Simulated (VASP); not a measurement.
## YP in VASP 6.6.1, single-point calculation

INCAR

```
NSW = 0
PREC = Single
NBANDS = 15
METAGGA = RSCAN
ISIF = 2
ISMEAR = -1
ALGO = VeryFast
NELM = 120
EDIFF = 1E-7
LWAVE = .FALSE.
IBRION = -1
LCHARG = .FALSE.
LREAL = .FALSE.
LASPH = .TRUE.
ENCUT = 520
SIGMA = 0.02
```

KPOINTS

```
KPOINTS created by Atomic Simulation Environment
0
Gamma
8 8 8
0 0 0
```

POSCAR

```
Y  P
 1.0000000000000000
    -0.0000000000000000    2.8419402380467380    2.8419402380467380
     2.8419402380467380    0.0000000000000000    2.8419402380467380
     2.8419402380467380    2.8419402380467380   -0.0000000000000000
 Y   P
   1   1
Cartesian
 -0.0000000000000000 -0.0000000000000000 -0.0000000000000000
  2.8419402380467385  2.8419402380467385  2.8419402380467385
```

The recommended PBE PAW datasets give the neutral cell 16 valence electrons.

Command

```
mpirun -np 1 vasp_std
```

OSZICAR

```
N       E                     dE             d eps       ncg     rms          rms(c)
RMM:   1     0.308062434180E+02    0.30806E+02   -0.54407E+03   435   0.802E+02
RMM:   2    -0.442742648800E+02   -0.75081E+02   -0.11287E+03   435   0.176E+02
RMM:   3    -0.455882340274E+02   -0.13140E+01   -0.15825E+02   435   0.704E+01
RMM:   4    -0.501005660232E+02   -0.45123E+01   -0.32480E+01   435   0.319E+01
RMM:   5    -0.513094066489E+02   -0.12088E+01   -0.89641E+00   435   0.165E+01
RMM:   6    -0.516950421875E+02   -0.38564E+00   -0.34225E+00   435   0.964E+00
RMM:   7    -0.518717486082E+02   -0.17671E+00   -0.18547E+00   435   0.641E+00
RMM:   8    -0.519242862615E+02   -0.52538E-01   -0.93004E-01   435   0.476E+00
RMM:   9    -0.519096266266E+02    0.14660E-01   -0.27921E+00  1458   0.390E+00
RMM:  10    -0.519638073016E+02   -0.54181E-01   -0.47907E-01  1612   0.178E+00
...
RMM:  17    -0.473485712148E+02   -0.37800E-03   -0.78418E-03  1308   0.387E-01    0.507E-01
RMM:  18    -0.473484542845E+02    0.11693E-03   -0.16464E-03  1321   0.220E-01    0.304E-02
RMM:  19    -0.473485166594E+02   -0.62375E-04   -0.61179E-04  1489   0.104E-01    0.552E-02
RMM:  20    -0.473485405848E+02   -0.23925E-04   -0.16629E-04  1551   0.510E-02    0.263E-02
RMM:  21    -0.473485458144E+02   -0.52295E-05   -0.48666E-05  1556   0.277E-02    0.139E-02
RMM:  22    -0.473485464110E+02   -0.59667E-06   -0.18008E-05  1513   0.188E-02    0.148E-02
RMM:  23    -0.473485480315E+02   -0.16204E-05   -0.57034E-06  1459   0.102E-02    0.528E-03
RMM:  24    -0.473485483955E+02   -0.36402E-06   -0.19688E-06  1322   0.559E-03    0.449E-03
RMM:  25    -0.473485483327E+02    0.62811E-07   -0.75299E-07  1118   0.352E-03
   1 F= -.47348548E+02 E0= -.47348518E+02  d E =-.600749E-04
```

From OUTCAR

```
k-points           NKPTS =     29   k-points in BZ     NKDIM =     29   number of bands    NBANDS=     15

   NELECT =      16.0000    total number of electrons

   dimension x,y,z NGX =    30 NGY =   30 NGZ =   30
   dimension x,y,z NGXF=    30 NGYF=   30 NGZF=   30

  energy-cutoff  :      520.00
  volume of cell :       45.91
      direct lattice vectors                 reciprocal lattice vectors
     0.000000000  2.841940238  2.841940238    -0.175936142  0.175936142  0.175936142
     2.841940238  0.000000000  2.841940238     0.175936142 -0.175936142  0.175936142
     2.841940238  2.841940238  0.000000000     0.175936142  0.175936142 -0.175936142

 k-points in reciprocal lattice and weights: KPOINTS created by Atomic Simulation Env
   0.00000000  0.00000000  0.00000000       0.002
   0.12500000  0.00000000  0.00000000       0.016
   0.25000000  0.00000000  0.00000000       0.016
   0.37500000  0.00000000  0.00000000       0.016
   0.50000000  0.00000000  0.00000000       0.008
   0.12500000  0.12500000  0.00000000       0.012
   0.25000000  0.12500000  0.00000000       0.047
   0.37500000  0.12500000  0.00000000       0.047
   ...

 E-fermi :   4.2312

 k-point     1 :       0.0000    0.0000    0.0000
  band No.  band energies     occupation
      1     -39.2746      2.00000
      2     -18.5512      2.00000
      3     -18.5512      2.00000
      4     -18.5510      2.00000
      5      -6.4985      2.00000
      6       4.6422      0.00000
      7       4.6422      0.00000
      8       4.6423      0.00000
      9       6.0816      0.00000
     10       6.0816      0.00000
     11       6.0816      0.00000
     12       6.7238      0.00000
     13       6.7239      0.00000
     14       9.3923      0.00000
     15      13.2235      0.00000

 k-point     2 :       0.1250    0.0000    0.0000
  band No.  band energies     occupation
      1     -39.2720      2.00000
      2     -18.5907      2.00000
      3     -18.5547      2.00000
      4     -18.5546      2.00000
      5      -6.3048      2.00000
      6       3.5288      2.00000
      7       3.9277      2.00000
      8       3.9277      2.00000
      9       6.3915      0.00000
     10       6.3916      0.00000
     11       6.4853      0.00000
     12       7.6933      0.00000
     13       7.6933      0.00000
     14      10.2129      0.00000
     15      13.8066      0.00000

 k-point     3 :       0.2500    0.0000    0.0000
  band No.  band energies     occupation
      1     -39.2658      2.00000
      2     -18.6839      2.00000
      3     -18.5631      2.00000
      4     -18.5630      2.00000
      5      -5.7891      2.00000
      6       1.8721      2.00000
      7       3.0122      2.00000
      8       3.0123      2.00000
      9       6.9262      0.00000
     10       7.1188      0.00000
     11       7.1189      0.00000
     12       9.4987      0.00000
     13      11.4341      0.00000
     14      15.2163      0.00000
     15      16.9184      0.00000

 ...

  Total       -0.1453447     -0.1453447     -0.1453447     -0.0000000      0.0000000     -0.0000000
  in kB       -5.0726493     -5.0726493     -5.0726493     -0.0000000      0.0000000     -0.0000000
  external PRESSURE =      -5.0726493 kB  Pullay stress =       0.0000000 kB

 POSITION                                       TOTAL-FORCE (eV/Angst)
 -----------------------------------------------------------------------------------
      0.00000      0.00000      0.00000         0.000000      0.000000      0.000000
      2.84194      2.84194      2.84194         0.000000     -0.000000      0.000000
 -----------------------------------------------------------------------------------
    total drift:                               -0.000000      0.000000      0.000000

  FREE ENERGIE OF THE ION-ELECTRON SYSTEM (eV)
  ---------------------------------------------------
  free  energy   TOTEN  =       -47.3485483327 eV

  energy  without entropy=      -47.3484882577  energy(sigma->0) =      -47.34851830
```

It converged. Results: gap between bands v and c on the k mesh -0.54 eV (bands overlap: a metal); least direct gap on the k mesh 0.59 eV; pressure -0.5 GPa. Band v is the last that the valence electrons fill when counted band by band, and c is the next.

On sound settings PBEsol gives a gap of -0.88 eV on its mesh and a pressure of -3.7 GPa for the intended cell.

The run took about 2.7 min on one core of a shared host (Intel Xeon Platinum 8488C) and held 0.14 GiB at most.
